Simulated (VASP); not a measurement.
## InSb (distorted rocksalt), PBE single-point calculation: VASP's output and the unnamed code's

POSCAR

```
In Sb
 1.0000000000000000
    -0.0625000000000000    2.8780000000000001    3.0615999999999999
     3.0842000000000001   -0.1244000000000000    3.1234000000000002
     2.9361999999999999    2.7919000000000000    0.0236000000000000
 In  Sb
   1   1
Cartesian
 -0.0078418800000000  2.8970756500000001  3.0893435999999999
  3.0108553699999998  2.7558239499999999  3.0383164599999999
```

VASP ran with the recommended PBE PAW datasets (18 valence electrons in the cell).

From OUTCAR

```
k-points           NKPTS =    112   k-points in BZ     NKDIM =    112   number of bands    NBANDS=     16

   NELECT =      18.0000    total number of electrons

   dimension x,y,z NGX =    32 NGY =   36 NGZ =   30
   dimension x,y,z NGXF=    64 NGYF=   72 NGZF=   60

  energy-cutoff  :      520.00
  volume of cell :       54.21
      direct lattice vectors                 reciprocal lattice vectors
    -0.062500000  2.878000000  3.061600000    -0.160912100  0.167829253  0.165576954
     3.084200000 -0.124400000  3.123400000     0.156422284 -0.165851875  0.159099193
     2.936200000  2.791900000  0.023600000     0.172844284  0.177784102 -0.163594160

 k-points in reciprocal lattice and weights: KPOINTS created by Atomic Simulation Env
   0.00000000  0.00000000  0.00000000       0.005
   0.16666667 -0.00000000  0.00000000       0.009
   0.33333333  0.00000000  0.00000000       0.009
   0.50000000 -0.00000000  0.00000000       0.005
   0.00000000  0.16666667  0.00000000       0.009
   0.16666667  0.16666667  0.00000000       0.009
   0.33333333  0.16666667  0.00000000       0.009
   0.50000000  0.16666667  0.00000000       0.009
   ...

 E-fermi :   7.5422

 k-point     1 :       0.0000    0.0000    0.0000
  band No.  band energies     occupation
      1      -7.1640      2.00000
      2      -7.1388      2.00000
      3      -7.1192      2.00000
      4      -7.1146      2.00000
      5      -7.0925      2.00000
      6      -3.9595      2.00000
      7       6.6928      2.00000
      8       7.3322      1.99994
      9       7.5872      0.19008
     10       7.8077      0.00000
     11      12.9310      0.00000
     12      13.0926      0.00000
     13      13.2738      0.00000
     14      13.6887      0.00000
     15      14.2845      0.00000
     16      14.8719      0.00000

 k-point     2 :       0.1667   -0.0000    0.0000
  band No.  band energies     occupation
      1      -7.1726      2.00000
      2      -7.1465      2.00000
      3      -7.1161      2.00000
      4      -7.1079      2.00000
      5      -7.0885      2.00000
      6      -3.6525      2.00000
      7       4.4718      2.00000
      8       7.2309      2.00000
      9       7.7636      0.00003
     10       9.3154      0.00000
     11      11.5753      0.00000
     12      12.1073      0.00000
     13      13.2004      0.00000
     14      13.7926      0.00000
     15      14.1056      0.00000
     16      14.9126      0.00000

 k-point     3 :       0.3333    0.0000    0.0000
  band No.  band energies     occupation
      1      -7.1920      2.00000
      2      -7.1641      2.00000
      3      -7.1166      2.00000
      4      -7.0880      2.00000
      5      -7.0772      2.00000
      6      -2.7958      2.00000
      7       1.9685      2.00000
      8       7.3336      1.99994
      9       7.9191      0.00000
     10       9.6605      0.00000
     11      10.3700      0.00000
     12      10.8850      0.00000
     13      11.9543      0.00000
     14      14.9043      0.00000
     15      16.0164      0.00000
     16      16.5096      0.00000

 k-point     4 :       0.5000   -0.0000    0.0000
  band No.  band energies     occupation
      1      -7.2022      2.00000
      2      -7.1732      2.00000
      3      -7.1177      2.00000
      4      -7.0781      2.00000
      5      -7.0704      2.00000
      6      -2.0296      2.00000
      7       0.6192      2.00000
      8       7.4759      1.92963
      9       8.0787      0.00000
     10       9.1822      0.00000
     11       9.9946      0.00000
     12      10.7246      0.00000
     13      11.2535      0.00000
     14      17.2661      0.00000
     15      17.3947      0.00000
     16      18.4698      0.00000

 k-point     5 :       0.0000    0.1667    0.0000
  band No.  band energies     occupation
      1      -7.1737      2.00000
      2      -7.1456      2.00000
      3      -7.1168      2.00000
      4      -7.1064      2.00000
      5      -7.0891      2.00000
      6      -3.6687      2.00000
      7       4.2528      2.00000
      8       7.4945      1.83062
      9       7.8300      0.00000
     10       9.4280      0.00000
     11      11.7286      0.00000
     12      12.1893      0.00000
     13      13.1482      0.00000
     14      13.8853      0.00000
     15      14.2758      0.00000
     16      14.8365      0.00000

 k-point     6 :       0.1667    0.1667    0.0000
  band No.  band energies     occupation
      1      -7.1845      2.00000
      2      -7.1423      2.00000
      3      -7.1273      2.00000
      4      -7.1012      2.00000
      5      -7.0834      2.00000
      6      -3.5512      2.00000
      7       5.1590      2.00000
      8       6.0821      2.00000
      9       7.1522      2.00000
     10       9.0739      0.00000
     11      11.1646      0.00000
     12      12.1983      0.00000
     13      13.4460      0.00000
     14      14.3380      0.00000
     15      15.4571      0.00000
     16      16.0414      0.00000

 ...

  Total        0.9692740      2.8989652      0.5986431      0.0074772     -0.0238656      0.0363143
  in kB       28.6465409     85.6778658     17.6926786      0.2209850     -0.7053398      1.0732573
  external PRESSURE =      44.0056951 kB  Pullay stress =       0.0000000 kB

 POSITION                                       TOTAL-FORCE (eV/Angst)
 -----------------------------------------------------------------------------------
     -0.00784      2.89708      3.08934        -0.031991     -0.187482     -0.103274
      3.01086      2.75582      3.03832         0.031991      0.187482      0.103274
 -----------------------------------------------------------------------------------
    total drift:                               -0.000034      0.000052     -0.000090

  FREE ENERGIE OF THE ION-ELECTRON SYSTEM (eV)
  ---------------------------------------------------
  free  energy   TOTEN  =        -6.5776077021 eV

  energy  without entropy=       -6.5761034723  energy(sigma->0) =       -6.57685559
```

The two codes use different PAW datasets and cutoffs. VASP's cell holds 18 valence electrons and the unnamed code's 28. The unnamed code's stress includes a Pulay correction; VASP's doesn't.

**Question.** What does the unnamed code give for the same cell and level of theory?

**Answer.** gap between bands v and c on the k mesh -3.21 eV (bands overlap: a metal); least direct gap on the k mesh 0.22 eV; pressure 4.4 GPa; largest force 0.22 eV/Å.

The unnamed code printed

```
SCF 1 converged in 7 iterations: F = -12082.212382 eV  dr2 = 4.18e-9
  greatest PAW one-centre occupation: 0.996 electrons in one spin orbital (limit 2), on the Sb atom at site 1 (counted from 0), in its partial waves of l = 2
SCF converged after 7 iterations
Free energy (F): -12082.212382 eV
Harris-Foulkes:  -12082.212382 eV  (|F-HF|=4.39e-9)
Internal energy: -12082.210879 eV  (E = F + TS)
E sigma→0 (E₀):  -12082.211631 eV
Entropy (-TS):   -0.001503 eV (-0.752 meV/atom)
Fermi energy:    10.413947 eV
--- Per-component energies (eV) ---
  E_band       = -180.472147
  E_kinetic    = 450.669840
  E_local      = -2646.531502  (includes V_loc(G=0)·N_el)
  E_nonlocal   = 729.350681
  E_hartree    = 1139.922809
  E_xc         = -354.500390
  E_vxc        = -196.561062  (∫ρ·V_xc dr)
  E_paw        = -8729.855811  (= ΣΔE_a)
  E_vpaw       = -797.247139  (= ΣTr[D̂ρ^β])
  E_aug_tail   = 0.000024  (compensation charges beyond the density's cutoff)
  E_ewald      = -2671.266531
  E_smearing   = -0.001503  (= −TS)
  E_closure    = -0.000000  (closes the sum)
  Σ components = -12082.212382   (vs F -12082.212382, Δ=0.00e0)
--- Forces (eV/Å), atoms counted from 1 ---
  atom   1  In    -0.03178642    -0.18728632    -0.10216811
  atom   2  Sb     0.03178781     0.18728873     0.10217511
  max |Σ_I F_I| component: 6.99e-6 eV/Å
--- Stress (GPa, compression-positive) ---
        2.871394       0.028733       0.105331
        0.028733       8.591140      -0.067287
        0.105331      -0.067287       1.778117
  P = ⅓ Tr σ = 4.4136 GPa (44.136 kbar)
--- Band table (eV; the first three rows and the last of 112) ---
  k-point 0: bands = ["-18.4103", "-18.3945", "-18.3790", "-18.3730", "-18.3611", "-4.2821", "-4.2591", "-4.2420", "-4.2383", "-4.2154", "-1.0892", "9.5652", "10.1959", "10.4589", "10.6787", "15.8124", "15.9975", "16.1669"]
  k-point 1: bands = ["-18.4097", "-18.3927", "-18.3781", "-18.3731", "-18.3604", "-4.2955", "-4.2591", "-4.2427", "-4.2334", "-4.2128", "-0.7542", "7.7220", "9.8174", "10.3892", "12.0937", "14.5945", "14.7101", "15.9276"]
  k-point 2: bands = ["-18.4087", "-18.3894", "-18.3760", "-18.3730", "-18.3587", "-4.3254", "-4.2797", "-4.2423", "-4.2100", "-4.2006", "0.1836", "5.1581", "10.0594", "10.4052", "12.2859", "13.0570", "13.3245", "14.3117"]
  k-point 111: bands = ["-18.4093", "-18.3853", "-18.3781", "-18.3716", "-18.3578", "-4.3451", "-4.2840", "-4.2430", "-4.1974", "-4.1957", "0.9866", "3.6869", "10.4304", "10.6037", "12.2166", "12.6189", "12.7228", "13.5856"]
```
